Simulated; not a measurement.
**What a trial cell of Al₂Ga₃Sb₃ relaxes into**

Theory: DFT PBE, scalar-relativistic, plane waves, PAW. Cutoff 420 eV, Gaussian smearing, Γ-centred meshes. Cell and atoms relax first on a coarse mesh, the cell is then made exact in the group found at 0.06 to 0.08 Å, and last on a converged mesh; the steps can't lower the symmetry of their start. No spin polarisation.

The guess for Al₂Ga₃Sb₃ was proposed by analogy with related compounds (P-3m1, No. 164). Its size is a guess.

```cif
data_structure
_symmetry_space_group_name_H-M 'P-3m1'
_symmetry_Int_Tables_number 164
_cell_length_a 4.2000
_cell_length_b 4.2000
_cell_length_c 12.0000
_cell_angle_alpha 90.000
_cell_angle_beta 90.000
_cell_angle_gamma 120.000
_cell_volume 183.32
loop_
_atom_site_label
_atom_site_type_symbol
_atom_site_symmetry_multiplicity
_atom_site_Wyckoff_symbol
_atom_site_fract_x
_atom_site_fract_y
_atom_site_fract_z
_atom_site_occupancy
Al1 Al 2 d 0.33333 0.66667 0.14000 1
Ga1 Ga 2 d 0.33333 0.66667 0.39000 1
Ga2 Ga 1 b 0.00000 0.00000 0.50000 1
Sb1 Sb 2 d 0.66667 0.33333 0.27000 1
Sb2 Sb 1 a 0.00000 0.00000 0.00000 1
```

Energies over the elements count from the elements' standard structures at the same level, with no fitted energy shifts.

Question: Where does the relaxation end?

Answer: The symmetry stays P-3m1 (No. 164). The volume per atom grows by 2.8 %, from 22.9 to 23.5 Å³. The shortest distance goes from 2.76 Å (Ga–Ga) to 2.83 Å (Ga–Ga). Conventional cell: a = 4.189 Å, c = 12.396 Å. Al is surrounded by 6 Sb at 2.88–2.92 Å and 1 Ga at 3.15 Å; Ga on a site of symmetry 3m has 3 Ga at 2.83 Å, 3 Sb at 2.86 Å and 1 Al at 3.15 Å; Ga on a site of symmetry -3m has 6 Ga at 2.83 Å; Sb on a site of symmetry 3m has 3 Ga at 2.86 Å and 3 Al at 2.92 Å; Sb on a site of symmetry -3m is surrounded by 6 Al at 2.88 Å.

Space group P-3m1 (No. 164). a = 4.189 Å, b = 4.189 Å, c = 12.396 Å, α = 90.00°, β = 90.00°, γ = 120.00°
```csv
atom,site,symmetry,x,y,z
Al,2d,3m.,0.3333,0.6667,0.1266
Ga,2d,3m.,0.3333,0.6667,0.3809
Ga,1b,-3m.,0.0000,0.0000,0.5000
Sb,2d,3m.,0.6667,0.3333,0.2580
Sb,1a,-3m.,0.0000,0.0000,0.0000
```

Question: How does it come out in energy, and is it a metal?

Answer:

| Property | Result |
| --- | --- |
| Energy over the elements | +0.04 eV/atom |
| Gap on the 12×12×4 mesh of the 8-atom cell | 0 eV (a metal) |

The separate elements lie lower, so it is unstable against them.

The last run used Gaussian smearing of 0.10 eV. The k mesh leaves some 4 meV/atom of noise in the energy of each metallic cell. Spin–orbit coupling, which can matter for Sb, is left out. A structure relaxed within its symmetry needn't be a true minimum. Another cell of the same search, in P-4m2, lies 61 meV/atom lower, so this cell isn't the stable form at this level.

Cost: 3 of the runs behind this (PBE cell relaxation; inputs of 8 atoms) took 34 s to 6 min of wall time each, on one thread of Arm Neoverse V2. Launch command: `dft run input.yaml --threads 1 --pin off --max-ram 2560MiB --backend cpu --events-out ev --progress --plain --runs-dir out`. The hosts were shared, and the program was a development build.
